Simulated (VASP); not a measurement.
CrTe2:

```xyz
6
Lattice="3.8100 0.0000 0.0000 -1.9050 3.2996 0.0000 0.0000 0.0000 12.2600" Properties=species:S:1:pos:R:3 pbc="T T T"
Cr    0.0000    0.0000    0.0000
Cr    0.0000    0.0000    6.1300
Te    0.0000    2.1997    1.5509
Te    0.0000    2.1997    7.6809
Te    1.9050    1.0999    4.5791
Te    1.9050    1.0999   10.7091
```

The cell was built by a generator and isn't the measured one.

Base run:

```yaml
Program: VASP 6.6.1
Functional: PBE
Potentials_or_basis: VASP PAW PBE potentials, release 64 (Cr_pv, Te)
Cutoff: 520 eV
k_mesh: 12 × 12 × 4
Occupations: fermi-dirac, width 0.05 eV
Spin: collinear spin, ferromagnetic start
Starting_moments: "[3.0, 3.0, 0.0, 0.0, 0.0, 0.0] μB"
```

Its results: band gap on the k mesh none (metal or under the smearing width); pressure 0.7 GPa; net moment 4.90 μB per cell; site moments Cr +2.74; Te -0.17 μB.

**Question.** The run is repeated on the same cell with these changes: spin from collinear spin, ferromagnetic start to collinear spin, antiferromagnetic start; moments at the start from [3.0, 3.0, 0.0, 0.0, 0.0, 0.0] to [3.0, -3.0, 0.0, 0.0, 0.0, 0.0]. What comes out?

**Answer.** Band gap on the k mesh none (metal or under the smearing width); pressure 0.9 GPa; net moment 0.00 μB per cell; site moments Cr +2.78, -2.78; Te -0.15, +0.15 μB.

Caveats: this functional lacks dispersion, which binds the layers, so the pressure and a relaxed spacing across them are unreliable.

Timing: two timed runs behind this (PBE single point; inputs of 6 atoms) took 12 min of wall time each, on one MPI rank of Intel Xeon Platinum 8259CL (Skylake/Cascade Lake). Launch command: `mpirun -np 1 vasp_std > vasp.out`. The hosts were shared with other jobs, which can slow a run.
